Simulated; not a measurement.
The calculation used an electronic-structure code, DFT PBE, scalar-relativistic, plane waves, PAW. Settings: cutoff 420 eV, Γ-centred meshes spaced at most about 0.3 Å⁻¹, and about 0.25 Å⁻¹ or finer for metals (2π included), Gaussian smearing. No spin polarisation.

These are static total energies at zero pressure.

Task: Order these relaxed structures of HfH2F2 by energy, lowest first, with the energy over the lowest of them.
1.

```
CELL_PARAMETERS angstrom
3.23766 0.00000 0.00000
-1.61883 2.80390 0.00000
0.00000 0.00000 6.19306
ATOMIC_POSITIONS crystal
Hf 0.00000 0.00000 0.00000
H 0.66667 0.33333 0.91084
H 0.33333 0.66667 0.08916
F 0.33333 0.66667 0.74566
F 0.66667 0.33333 0.25434
```

2.

```
CELL_PARAMETERS angstrom
-1.38577 4.17543 4.69987
1.38577 -4.17543 4.69987
1.38577 4.17543 -4.69987
ATOMIC_POSITIONS crystal
Hf 0.00000 0.00000 0.00000
H 0.46009 0.46009 0.00000
H 0.53991 0.53991 0.00000
F 0.17186 0.67186 0.50000
F 0.82814 0.32814 0.50000
```

Result: 1 (0 meV/atom), 2 (203 meV/atom). Forms: cell 1 P-3m1; cell 2 Immm. Counting F or H atoms around Hf (for each partner element, those within 1.25 times its shortest distance or 1.15 times the sum of covalent radii, where it is the nearest in units of that sum or under 1.3): cell 1 has Hf 12; cell 2 has Hf 4. Cell 2 holds H–H pairs as short as in free H₂ molecules (shortest 0.75 Å); in cell 1 the shortest H–H distance is 2.17 Å. Both come from invented guesses. The lowest form computed isn't among them: it has space group Cmmm (No. 65), 10.0 Å³/atom and lies 118 meV/atom below the best shown.

No dispersion correction is applied, so the spacing and binding between layers, chains or molecules are poorly described (P-3m1, Immm), and this can change margins and order among such cells. Spin–orbit coupling, which can matter for Hf, is left out. With hydrogen, zero-point motion can shift such differences by 10 meV/atom or more. Cells relaxed within their symmetry can be saddle points. Some structure types and database cells were kept out of the candidates from the start, so a known form may be missing.
